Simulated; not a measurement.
## ZrSi: modes against the lattice constant

Theory: DFT PBEsol, scalar-relativistic, plane waves, PAW. Settings: 420 eV plane-wave cutoff, Γ-centred 14×14×14 mesh, Fermi-Dirac smearing of 0.15 eV. No spin polarisation. Phonons by linear response, acoustic sum rule imposed.

The cell is fixed (symmetry leaves no force on the atoms) and stands under 5.3 GPa:
Space group Pm-3m (No. 221). a = 3.241 Å, b = 3.241 Å, c = 3.241 Å, α = 90.00°, β = 90.00°, γ = 90.00°
```json
{"atom": "Zr", "site": "1a", "symmetry": "m-3m", "x": "0.0000", "y": "0.0000", "z": "0.0000"}
{"atom": "Si", "site": "1b", "symmetry": "m-3m", "x": "0.5000", "y": "0.5000", "z": "0.5000"}
```

The cell is the ideal cubic caesium chloride prototype; whether it is the stable structure of this composition wasn't checked. In a metal, frequencies and elastic constants depend on the k mesh and the smearing, soft modes and shear constants most.

How do the optical zone-centre modes (counted from the lowest optical one, degenerate ones once; i marks imaginary ones) of this metal change over a = 3.241 and 3.301 Å (k meshes 14×14×14, 12×12×12)?

Answers

```csv
a (Å),3.241,3.301
pressure (GPa),5.3,-1.8
mode 1 (cm⁻¹),262,232
```

Cost: 2 runs of about 1.5 core-minutes in all, on Arm Neoverse N1 (shared hosts).